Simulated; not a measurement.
# Te2Pd: how the settings move a single-point run

Aim: see which settings change the result for Te2Pd, by how much, and at what cost. The cell is built on a prototype (CdI2 type) and needn't be the phase found in nature.

Method: reference: DFT, PBE, plane waves, PAW.

4 further runs of the same task are left out: 4 that didn't finish.

## 1. The starting structure

The structure is trigonal, space group P-3m1 (No. 164). Conventional cell: a = 4.054 Å, b = 4.054 Å, c = 5.183 Å, α = 90.00°, β = 90.00°, γ = 120.00°. Pd (site symmetry -3m) has 6 Te at 2.71 Å as nearest neighbours. Around Te (site symmetry 3m) lie 3 Pd at 2.71 Å.

Structure file:

```cif
data_structure
_symmetry_space_group_name_H-M 'P-3m1'
_symmetry_Int_Tables_number 164
_cell_length_a 4.0536
_cell_length_b 4.0536
_cell_length_c 5.1831
_cell_angle_alpha 90.000
_cell_angle_beta 90.000
_cell_angle_gamma 120.000
_cell_volume 73.76
loop_
_atom_site_label
_atom_site_type_symbol
_atom_site_symmetry_multiplicity
_atom_site_Wyckoff_symbol
_atom_site_fract_x
_atom_site_fract_y
_atom_site_fract_z
_atom_site_occupancy
Pd1 Pd 1 a 0.00000 0.00000 0.00000 1
Te1 Te 2 d 0.33333 0.66667 0.26316 1
```

## 2. Reference

Contents of input.yaml:

```yaml
crystal:
  lattice:
    - [4.0536363189, 0.0, 0.0]
    - [-2.0268181594, 3.5105520299, 0.0]
    - [0.0, 0.0, 5.1831113035]
  atoms:
    - { symbol: Pd, position: [0.0, 0.0, 0.0] }
    - { symbol: Te, position: [0.3333333333, 0.6666666667, 0.263156041] }
    - { symbol: Te, position: [0.6666666667, 0.3333333333, 0.736843959] }
kpoints:
  mp_grid: { grid: [6, 6, 4] }
hamiltonian:
  xc: pbe
scf:
  occupations: { method: fermi_dirac, width: 0.02 }
  n_extra_bands: 4
output:
  forces: true
  stress: true
  eigenvalues: true
  write_density: true
  write_potential: true
  elf: true
  volumetric_format: npy
```

Started as:

```
> dft run input.yaml --threads 4 --pin off --max-ram 3686MiB --backend cpu --events-out ev --progress --plain --runs-dir out
```

Log (excerpt; [...] marks lines left out):

```text
Warning: RAYON_NUM_THREADS=4 ignored (pool sized by the plan → 4); use --threads N
scf.n_extra_bands = 4 over 25 filled bands (N_el = 50.0): the run solves 29 bands
[...]
Pseudopotentials: kind: paw
Pseudopotential: Pd, paw, valence charge 18, recommended cutoff 420 eV (normal), Pd.paw
Pseudopotential: Te, paw, valence charge 16, recommended cutoff 420 eV (normal), Te.paw
Functional definition: PBE
[...]
Crystal: 3 atoms, lattice volume = 73.758 Å³
Basis set: ecut = 420 eV, 1421 PW (Γ), exchange–correlation on 60×60×72 points (8 copies of the dense FFT grid, shifted against one another)
Bands: 29, of which v1, the nominal top of the filled ones, is band 25 counted from 1 (24 counted from 0)
Symmetry: 12 space group operations
Space group: P-3m1 (ITA 164), of the structure as read, at distance tolerance 4.2e-5 Å
k-points: 24 of 144
[...]
SCF iter   1: F=—  HF=-20933.725145 eV  |F-HF|=—  |Δ(HF+E_count)|=         —  Δρ=2.56e-3  dr2=4.85e-3  ethr=1.77e-3  ⟨swp⟩=6.8  Hψ=3039  notcnv=0
[...]
SCF iter   6: F=-20933.725900 eV  HF=-20933.725900 eV  |F-HF|=3.55e-8  |Δ(HF+E_count)|=   4.69e-7  Δρ=9.20e-6  dr2=6.41e-8  ethr=2.00e-10  ⟨swp⟩=11.0  Hψ=5188  notcnv=0
[...]
SCF converged after 6 iterations
Free energy (F): -20933.725900 eV
[...]
E sigma→0 (E₀):  -20933.724724 eV
Entropy (-TS):   -0.002352 eV (-0.784 meV/atom)
Fermi energy:    12.746079 eV
[...]
--- Forces (eV/Å), atoms counted from 1 ---
  atom   1  Pd    -0.00000000    -0.00000000     0.00000000
  atom   2  Te     0.00000000     0.00000000     0.10428535
  atom   3  Te    -0.00000000    -0.00000000    -0.10428535
[...]
--- Stress (GPa, compression-positive) ---
        2.758134       0.000000      -0.000000
        0.000000       2.758134       0.000000
       -0.000000       0.000000       1.863759
  P = ⅓ Tr σ = 2.4600 GPa (24.600 kbar)
--- Band table (eV; the first three rows and the last of 24) ---
[...]
```

Run time: 1.2 s. Hardware: 4 threads of an x86-64 CPU, shared host; peak memory 0.47 GiB.

## 3. Changing settings: dispersion d4

input.yaml: that of step 2 with these lines changed.

```diff
@@ -13,2 +13,3 @@
   xc: pbe
+  dispersion: d4
 scf:
@@ -20,5 +21 @@
   eigenvalues: true
-  write_density: true
-  write_potential: true
-  elf: true
-  volumetric_format: npy
```

Started as:

```
> dft run input.yaml --threads 4 --pin off --max-ram 3686MiB --backend cpu --events-out ev --progress --plain --runs-dir out
```

Log (excerpt; [...] marks lines left out):

```text
Warning: RAYON_NUM_THREADS=4 ignored (pool sized by the plan → 4); use --threads N
scf.n_extra_bands = 4 over 25 filled bands (N_el = 50.0): the run solves 29 bands
[...]
[... 4 set-up lines as earlier in the session ...]
[...]
Crystal: 3 atoms, lattice volume = 73.758 Å³
Basis set: ecut = 420 eV, 1421 PW (Γ), exchange–correlation on 60×60×72 points (8 copies of the dense FFT grid, shifted against one another)
Bands: 29, of which v1, the nominal top of the filled ones, is band 25 counted from 1 (24 counted from 0)
[... 2 set-up lines as earlier in the session ...]
k-points: 24 of 144
[...]
SCF iter   1: F=—  HF=-20935.306448 eV  |F-HF|=—  |Δ(HF+E_count)|=         —  Δρ=2.56e-3  dr2=4.85e-3  ethr=1.77e-3  ⟨swp⟩=6.8  Hψ=3039  notcnv=0
[...]
SCF iter   6: F=-20935.307203 eV  HF=-20935.307203 eV  |F-HF|=3.56e-8  |Δ(HF+E_count)|=   4.69e-7  Δρ=9.20e-6  dr2=6.42e-8  ethr=2.00e-10  ⟨swp⟩=6.6  Hψ=2940  notcnv=0
[...]
SCF converged after 6 iterations
Free energy (F): -20935.307203 eV
[...]
E sigma→0 (E₀):  -20935.306027 eV
Entropy (-TS):   -0.002352 eV (-0.784 meV/atom)
Fermi energy:    12.746079 eV
[...]
--- Forces (eV/Å), atoms counted from 1 ---
  atom   1  Pd     0.00000000    -0.00000000     0.00000000
  atom   2  Te     0.00000000     0.00000000     0.11923062
  atom   3  Te    -0.00000000    -0.00000000    -0.11923062
[...]
--- Stress (GPa, compression-positive) ---
       -0.463258       0.000000      -0.000000
        0.000000      -0.463258       0.000000
       -0.000000       0.000000      -1.313804
  P = ⅓ Tr σ = -0.7468 GPa (-7.468 kbar)
--- Band table (eV; the first three rows and the last of 24) ---
[...]
```

It took 0.74 s on 4 threads of an x86-64 CPU, shared host; peak memory 0.46 GiB.

The energy moves by -527.1 meV/atom, nearly all of it the dispersion term itself (-527.1 meV/atom); that offset belongs to the model and is no gain or loss of stability; the pressure goes from 2.5 to -0.7 GPa.

## 4. Changing settings: preconditioner none

input.yaml: that of step 2 with these lines changed.

```diff
@@ -16,2 +16,3 @@
   n_extra_bands: 4
+  mixing: { preconditioner: none }
 output:
@@ -20,5 +21 @@
   eigenvalues: true
-  write_density: true
-  write_potential: true
-  elf: true
-  volumetric_format: npy
```

Started as:

```
> dft run input.yaml --threads 4 --pin off --max-ram 3686MiB --backend cpu --events-out ev --progress --plain --runs-dir out
```

Log (excerpt; [...] marks lines left out):

```text
Warning: RAYON_NUM_THREADS=4 ignored (pool sized by the plan → 4); use --threads N
scf.n_extra_bands = 4 over 25 filled bands (N_el = 50.0): the run solves 29 bands
[...]
[... 4 set-up lines as earlier in the session ...]
[...]
Crystal: 3 atoms, lattice volume = 73.758 Å³
Basis set: ecut = 420 eV, 1421 PW (Γ), exchange–correlation on 60×60×72 points (8 copies of the dense FFT grid, shifted against one another)
Bands: 29, of which v1, the nominal top of the filled ones, is band 25 counted from 1 (24 counted from 0)
[... 2 set-up lines as earlier in the session ...]
k-points: 24 of 144
[...]
SCF iter   1: F=—  HF=-20933.725145 eV  |F-HF|=—  |Δ(HF+E_count)|=         —  Δρ=2.56e-3  dr2=4.85e-3  ethr=1.77e-3  ⟨swp⟩=6.8  Hψ=3039  notcnv=0
[...]
SCF iter   6: F=-20933.725900 eV  HF=-20933.725900 eV  |F-HF|=2.74e-7  |Δ(HF+E_count)|=   2.46e-6  Δρ=1.44e-5  dr2=8.07e-8  ethr=2.00e-10  ⟨swp⟩=4.4  Hψ=3224  notcnv=0
[...]
SCF converged after 6 iterations
Free energy (F): -20933.725900 eV
[...]
E sigma→0 (E₀):  -20933.724724 eV
Entropy (-TS):   -0.002352 eV (-0.784 meV/atom)
Fermi energy:    12.746048 eV
[...]
--- Forces (eV/Å), atoms counted from 1 ---
  atom   1  Pd     0.00000000     0.00000000     0.00000000
  atom   2  Te     0.00000000     0.00000000     0.10433984
  atom   3  Te    -0.00000000    -0.00000000    -0.10433984
[...]
--- Stress (GPa, compression-positive) ---
        2.757809       0.000000      -0.000000
        0.000000       2.757809       0.000000
       -0.000000       0.000000       1.863712
  P = ⅓ Tr σ = 2.4598 GPa (24.598 kbar)
--- Band table (eV; the first three rows and the last of 24) ---
[...]
```

Wall time 0.72 s (4 threads of an x86-64 CPU, shared host); peak memory 0.45 GiB.

Energy and cycle count are those of the reference, so the change (mixing) left the result and the number of cycles as they were.

## 5. Variant: mp_grid.grid [5, 5, 5]

input.yaml: that of step 2 with these lines changed.

```diff
@@ -10,3 +10,3 @@
 kpoints:
-  mp_grid: { grid: [6, 6, 4] }
+  mp_grid: { grid: [5, 5, 5] }
 hamiltonian:
@@ -20,5 +20 @@
   eigenvalues: true
-  write_density: true
-  write_potential: true
-  elf: true
-  volumetric_format: npy
```

Started as:

```
> dft run input.yaml --threads 4 --pin off --max-ram 3686MiB --backend cpu --events-out ev --progress --plain --runs-dir out
```

Log (excerpt; [...] marks lines left out):

```text
Warning: RAYON_NUM_THREADS=4 ignored (pool sized by the plan → 4); use --threads N
scf.n_extra_bands = 4 over 25 filled bands (N_el = 50.0): the run solves 29 bands
[...]
[... 4 set-up lines as earlier in the session ...]
[...]
Crystal: 3 atoms, lattice volume = 73.758 Å³
Basis set: ecut = 420 eV, 1421 PW (Γ), exchange–correlation on 60×60×72 points (8 copies of the dense FFT grid, shifted against one another)
Bands: 29, of which v1, the nominal top of the filled ones, is band 25 counted from 1 (24 counted from 0)
[... 2 set-up lines as earlier in the session ...]
k-points: 19 of 125
[...]
SCF iter   1: F=—  HF=-20933.742136 eV  |F-HF|=—  |Δ(HF+E_count)|=         —  Δρ=4.31e-3  dr2=1.69e-2  ethr=1.77e-3  ⟨swp⟩=6.5  Hψ=2396  notcnv=0
[...]
SCF iter   6: F=-20933.741005 eV  HF=-20933.741005 eV  |F-HF|=3.35e-8  |Δ(HF+E_count)|=   2.24e-8  Δρ=7.56e-6  dr2=6.65e-8  ethr=2.00e-10  ⟨swp⟩=6.6  Hψ=2515  notcnv=0
[...]
SCF converged after 6 iterations
Free energy (F): -20933.741005 eV
[...]
E sigma→0 (E₀):  -20933.739902 eV
Entropy (-TS):   -0.002206 eV (-0.735 meV/atom)
Fermi energy:    12.770836 eV
[...]
--- Forces (eV/Å), atoms counted from 1 ---
  atom   1  Pd     0.00000000    -0.00000000     0.00000000
  atom   2  Te     0.00000000     0.00000000    -0.00023631
  atom   3  Te    -0.00000000    -0.00000000     0.00023631
[...]
--- Stress (GPa, compression-positive) ---
        2.984599       0.000000      -0.000000
        0.000000       2.984599       0.000000
       -0.000000       0.000000       1.668946
  P = ⅓ Tr σ = 2.5460 GPa (25.460 kbar)
--- Band table (eV; the first three rows and the last of 19) ---
[...]
```

Wall time 0.82 s (4 threads of an x86-64 CPU, shared host); peak memory 0.45 GiB.

Changing the k-point mesh moves the energy by -5.0 meV/atom, and the largest force goes from 0.10 to 0.00 eV/Å. Sampling errors of the energy have no fixed sign.

## 6. Changed: ecutwfc 200

input.yaml: that of step 2 with these lines changed.

```diff
@@ -20,5 +20,3 @@
   eigenvalues: true
-  write_density: true
-  write_potential: true
-  elf: true
-  volumetric_format: npy
+basis:
+  ecutwfc: 200
```

Started as:

```
> dft run input.yaml --threads 4 --pin off --max-ram 3686MiB --backend cpu --events-out ev --progress --plain --runs-dir out
```

Log (excerpt; [...] marks lines left out):

```text
Warning: basis.ecutwfc = 200 eV is below the records' recommended 420 eV, and the density's cutoff is lower with it unless basis.ecutrho_ratio is high enough to keep the records' density cutoff: compare with a run at a higher cutoff
Warning: RAYON_NUM_THREADS=4 ignored (pool sized by the plan → 4); use --threads N
scf.n_extra_bands = 4 over 25 filled bands (N_el = 50.0): the run solves 29 bands
[...]
[... 4 set-up lines as earlier in the session ...]
[...]
Crystal: 3 atoms, lattice volume = 73.758 Å³
Basis set: ecut = 200 eV, 479 PW (Γ), exchange–correlation on 40×40×48 points (8 copies of the dense FFT grid, shifted against one another)
Bands: 29, of which v1, the nominal top of the filled ones, is band 25 counted from 1 (24 counted from 0)
[... 2 set-up lines as earlier in the session ...]
k-points: 24 of 144
[...]
SCF iter   1: F=—  HF=-20908.991421 eV  |F-HF|=—  |Δ(HF+E_count)|=         —  Δρ=1.07e-1  dr2=5.59e0  ethr=1.77e-3  ⟨swp⟩=6.0  Hψ=2520  notcnv=0
[...]
SCF iter   9: F=-20906.524286 eV  HF=-20906.524286 eV  |F-HF|=4.11e-10  |Δ(HF+E_count)|=   1.13e-8  Δρ=1.53e-6  dr2=1.89e-9  ethr=8.44e-11  ⟨swp⟩=2.0  Hψ=2103  notcnv=0
[...]
SCF converged after 9 iterations
Free energy (F): -20906.524286 eV
[...]
E sigma→0 (E₀):  -20906.522479 eV
Entropy (-TS):   -0.003615 eV (-1.205 meV/atom)
Fermi energy:    12.595431 eV
[...]
--- Forces (eV/Å), atoms counted from 1 ---
  atom   1  Pd     0.00000000    -0.00000000     0.00000000
  atom   2  Te    -0.00000000     0.00000000    -0.04116526
  atom   3  Te     0.00000000    -0.00000000     0.04116526
[...]
--- Stress (GPa, compression-positive) ---
        1.562725       0.000000      -0.000000
        0.000000       1.562725       0.000000
       -0.000000       0.000000       0.533618
  P = ⅓ Tr σ = 1.2197 GPa (12.197 kbar)
--- Band table (eV; the first three rows and the last of 24) ---
[...]
```

Run time: 0.73 s. Hardware: 4 threads of an x86-64 CPU, shared host; peak memory 0.37 GiB.

Changing the cutoff moves the energy by +9.07 eV/atom, and the pressure goes from 2.5 to 1.2 GPa and the largest force goes from 0.10 to 0.04 eV/Å. The lower cutoff gives the higher energy: the smaller basis describes the state less well. The log warns that the cutoff is under what these potentials recommend, so the shift is basis error.

## 7. Changing settings: mp_grid.grid [8, 8, 1]

input.yaml: that of step 2 with these lines changed.

```diff
@@ -10,3 +10,3 @@
 kpoints:
-  mp_grid: { grid: [6, 6, 4] }
+  mp_grid: { grid: [8, 8, 1] }
 hamiltonian:
@@ -20,5 +20 @@
   eigenvalues: true
-  write_density: true
-  write_potential: true
-  elf: true
-  volumetric_format: npy
```

Started as:

```
> dft run input.yaml --threads 4 --pin off --max-ram 3686MiB --backend cpu --events-out ev --progress --plain --runs-dir out
```

Log (excerpt; [...] marks lines left out):

```text
Warning: RAYON_NUM_THREADS=4 ignored (pool sized by the plan → 4); use --threads N
scf.n_extra_bands = 4 over 25 filled bands (N_el = 50.0): the run solves 29 bands
[...]
[... 4 set-up lines as earlier in the session ...]
[...]
Crystal: 3 atoms, lattice volume = 73.758 Å³
Basis set: ecut = 420 eV, 1421 PW (Γ), exchange–correlation on 60×60×72 points (8 copies of the dense FFT grid, shifted against one another)
Bands: 29, of which v1, the nominal top of the filled ones, is band 25 counted from 1 (24 counted from 0)
[... 2 set-up lines as earlier in the session ...]
k-points: 10 of 64
[...]
SCF iter   1: F=—  HF=-20933.698267 eV  |F-HF|=—  |Δ(HF+E_count)|=         —  Δρ=6.67e-3  dr2=6.15e-2  ethr=1.77e-3  ⟨swp⟩=7.1  Hψ=1290  notcnv=0
[...]
SCF iter   7: F=-20933.689631 eV  HF=-20933.689630 eV  |F-HF|=4.60e-8  |Δ(HF+E_count)|=   1.71e-6  Δρ=8.53e-6  dr2=4.17e-8  ethr=2.00e-10  ⟨swp⟩=5.0  Hψ=1304  notcnv=0
[...]
SCF converged after 7 iterations
Free energy (F): -20933.689631 eV
[...]
E sigma→0 (E₀):  -20933.685728 eV
Entropy (-TS):   -0.007805 eV (-2.602 meV/atom)
Fermi energy:    12.681456 eV
[...]
--- Forces (eV/Å), atoms counted from 1 ---
  atom   1  Pd     0.00000000     0.00000000     0.00000000
  atom   2  Te     0.00000000     0.00000000     0.16656484
  atom   3  Te    -0.00000000    -0.00000000    -0.16656484
[...]
--- Stress (GPa, compression-positive) ---
       -0.763539       0.000000      -0.000000
        0.000000      -0.763539       0.000000
       -0.000000       0.000000       9.682274
  P = ⅓ Tr σ = 2.7184 GPa (27.184 kbar)
--- Band table (eV; the first three rows and the last of 10) ---
[...]
```

Wall time 0.88 s (4 threads of an x86-64 CPU, shared host); peak memory 0.41 GiB.

Changing the k-point mesh moves the energy by +12.1 meV/atom, and the largest force goes from 0.10 to 0.17 eV/Å. Sampling errors of the energy have no fixed sign.

## 8. Side by side

| run | ending | energy change | pressure (GPa) | gap (eV) | force (eV/Å) | cycles | time |
| --- | --- | --- | --- | --- | --- | --- | --- |
| reference | converged | 0 | 2.5 | 0.00 | 0.10 | 6 | 1.2 s |
| 1: dispersion d4 | converged | -527.1 meV/atom (offset of the dispersion model) | -0.7 | 0.00 | 0.12 | 6 | 0.74 s |
| 2: preconditioner none | converged | 0.0 meV/atom | 2.5 | 0.00 | 0.10 | 6 | 0.72 s |
| 3: mp_grid.grid [5, 5, 5] | converged | -5.0 meV/atom | 2.5 | 0.00 | 0.00 | 6 | 0.82 s |
| 4: ecutwfc 200 | converged | +9.07 eV/atom | 1.2 | 0.00 | 0.04 | 9 | 0.73 s |
| 5: mp_grid.grid [8, 8, 1] | converged | +12.1 meV/atom | 2.7 | 0.00 | 0.17 | 7 | 0.88 s |

Times don't compare one to one where runs were asked for different outputs or read a saved state (see the inputs); cycles may leave out searches for a lower state.

Residual by cycle in the longest SCF loop of each run; runs are numbered as in the table. The quantity is the density residual dr2, in eV.

| cycle | reference | run 1 | run 2 | run 3 | run 4 | run 5 |
| --- | --- | --- | --- | --- | --- | --- |
| 1 | 0.00485 | 0.00485 | 0.00485 | 0.0169 | 5.59 | 0.0615 |
| 2 | 3.3e-4 | 3.3e-4 | 0.0149 | 5.4e-4 | 2.5 | 0.0313 |
| 3 | 1.9e-4 | 1.9e-4 | 3.7e-4 | 3.4e-4 | 0.0469 | 0.0107 |
| 4 | 1.2e-5 | 1.2e-5 | 2.0e-5 | 3.7e-6 | 0.00712 | 8.6e-4 |
| 5 | 2.7e-7 | 2.7e-7 | 1.3e-6 | 4.1e-7 | 0.00131 | 5.8e-5 |
| 6 | 6.4e-8 | 6.4e-8 | 8.1e-8 | 6.7e-8 | 1.0e-4 | 1.7e-6 |
| 7 | - | - | - | - | 4.7e-6 | 4.2e-8 |
| 8 | - | - | - | - | 4.2e-8 | - |
| 9 | - | - | - | - | 1.9e-9 | - |

What this shows: Of the converged runs whose energies compare with the reference's, «ecutwfc 200» moves the energy most (+9.07 eV/atom). Run 4 ran under the cutoff that the potentials recommend, as the log warns, so basis error is mixed into its values, and swamps them where the cutoff is far short.
